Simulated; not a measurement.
# V, hcp: geometry optimisation

These are results of DFT, PBE, plane waves (420 eV) with PAW, scalar-relativistic, not measurements.

k-point mesh 13×13×7, Fermi-Dirac smearing 0.1 eV, no spin polarisation. Cell and atoms relax.

Starting structure:

```xyz
2
Lattice="2.6941 0.0000 0.0000 -1.3470 2.3331 0.0000 0.0000 0.0000 4.3994" Properties=species:S:1:pos:R:3 pbc="T T T"
V     0.0000    1.5554    1.0999
V     1.3470    0.7777    3.2996
```

Q: What cell does the relaxation end in?

A: P6_3/mmc with a = 2.614 Å, c = 4.686 Å (c/a = 1.793); 13.86 Å³ per atom against 13.83 at the start (0.3 %).

Q: How much energy does the relaxation gain?

A: 31.3 meV per atom.

The PBE relaxation behind this (2 atoms in its input) took 26 s of wall time on one thread (processor not recorded). The program was a development build.
